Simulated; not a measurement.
# RbBr: reading a single point

```
CELL_PARAMETERS angstrom
3.80927 0.00000 0.00000
0.00000 3.80927 0.00000
0.00000 0.00000 3.80927
ATOMIC_POSITIONS crystal
Rb 0.00000 0.00000 0.00000
Br 0.50000 0.50000 0.50000
```

Level: r2SCAN, no spin polarisation; 500 eV; 7×7×7 Γ-centred mesh; gaussian occupations (width 0.0902 eV); the program, fixed geometry.

Charges: Bader charges in e: Rb +0.80, Br -0.80. In the mean Rb gives up most and Br takes most.
Formation energy: -1.83 eV an atom against the elements' usual phases (free molecules for gases, crystals otherwise, with no correction for O₂ or N₂), so it is bound against them; other compounds may still compete. Relaxing would lower it.
Stress: The pressure is 7.6 GPa (compression positive), so with the atoms held at these fractions the cell would first expand.
Electronic structure: The gap is 5.70 eV, indirect (the least direct gap found is 5.83 eV).

Origin: a known structure type with other elements, at an estimated volume, so it need not be a known compound.

Run time: the run behind this (2 atoms in its input) took 8 s (wall time) on one thread (processor not recorded). The program was a development build.
